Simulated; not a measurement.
Cd₂TeSe as one 4-atom ordering (P-4m2) on the zincblende lattice: a single-point calculation in a PAW code (r2SCAN). Cell and atoms come from a relaxation with r2SCAN.

Input (YAML):
```yaml
crystal:
  lattice:
    - [4.496086949, 0.0, 0.0]
    - [0.0, 4.496086949, 0.0]
    - [0.0, 0.0, 6.3228545899]
  atoms:
    - { symbol: Se, position: [0.0, 0.0, 0.0] }
    - { symbol: Cd, position: [0.0, 0.5, 0.7678267419] }
    - { symbol: Te, position: [0.5, 0.5, 0.5] }
    - { symbol: Cd, position: [0.5, 0.0, 0.2321732581] }
kpoints:
  mp_grid: { grid: [6, 6, 4] }
  band_path:
    path:
      - [0.0, 0.0, 0.0]
      - [0.0, 0.5, 0.0]
      - [0.5, 0.5, 0.0]
      - [0.0, 0.0, 0.5]
      - [0.0, 0.5, 0.5]
      - [0.5, 0.5, 0.5]
    npoints: 1
hamiltonian:
  xc: r2scan
scf:
  occupations: { method: fixed }
  n_extra_bands: 5
output:
  forces: true
  stress: true
  eigenvalues: true
```

Problem. What will the output look like, and what does it show?

Solution. Output, abridged:
```
scf.n_extra_bands = 5 over 36 filled bands (N_el = 72.0): the run solves 41 bands
Functional definition: r2SCAN
Crystal: 4 atoms, lattice volume = 127.815 Å³
Basis set: ecut = 500 eV, 3275 PW (Γ)
Symmetry: 8 space group operations
Space group: P-4m2 (ITA 115)
k-points: 30 of 144 (time reversal used)
preconditioner: auto → Resta (q_TF=auto, 2.479 Å⁻¹)  ε∞=4.1  [insulator: Δε(μ)=0.906 eV  ℏωp=19.7 eV]
SCF converged after 8 iterations
Free energy (F): -29011.913988 eV
Fermi energy:    6.857512 eV
--- Forces (eV/Å), atoms counted from 1 ---
  atom   1  Se      0.00000      0.00000      0.00000
  atom   2  Cd      0.00000      0.00000      0.00055
  atom   3  Te      0.00000      0.00000      0.00000
  atom   4  Cd      0.00000      0.00000    -0.00055
--- Stress (GPa, compression-positive) ---
       -0.007422       0.000000       0.000000
        0.000000      -0.007422       0.000000
        0.000000       0.000000      -0.008336
  P = ⅓ Tr σ = -0.0077 GPa (-0.077 kbar)
```
Iteration counts and the last digits belong to this one run.

Levels at the listed points, from bands.tsv (eV from the Fermi energy, bands near the gap, counted from 0):
```tsv
# k_distance	band_31	band_32	band_33	band_34	band_35	band_36	band_37	band_38	band_39
# fermi_ev = 6.857512
# [0, 0, 0] at k_distance = 0.000000
# [0, 0.5, 0] at k_distance = 0.698739
# [0.5, 0.5, 0] at k_distance = 1.397479
# [0, 0, 0.5] at k_distance = 2.503528
# [0, 0.5, 0.5] at k_distance = 3.202268
# [0.5, 0.5, 0.5] at k_distance = 3.901007
# levels_relative_to = fermi_ev
0.000	-1.937	-1.937	-0.080	0.000	0.000	0.925	3.269	3.429	5.678
0.699	-3.567	-2.080	-2.052	-1.221	-0.431	3.442	4.047	5.303	5.683
1.397	-4.158	-2.034	-1.830	-1.830	-1.647	3.048	3.233	3.463	3.463
2.504	-2.377	-1.460	-1.460	-0.704	-0.704	3.334	3.446	3.947	4.229
3.202	-4.224	-1.202	-0.833	-0.751	-0.392	2.028	2.845	6.012	6.167
3.901	-4.026	-2.269	-2.265	-2.265	-2.083	4.797	4.797	4.947	5.393
```
In order the rows are Γ, X, M, Z, R, A.

With r2SCAN the gap is 0.92 eV and direct, at Γ. Edges are sought over the mesh and the listed points. The mean stress is close to zero (-0.01 GPa).

(Calculated; spin-unpolarised; the phase may be known or hypothetical.)

No spin-orbit coupling is included; it can move band edges with weight on the heavy atoms by tenths of an eV.

Time and hardware: 4 timed runs behind this (inputs of 4 atoms) needed 8.5 to 34 s of wall time each, on 2 threads (processor not recorded). Among them: r2SCAN single point, 11 s; r2SCAN relaxation, 34 s. This isn't a like-for-like benchmark. The program was a development build.
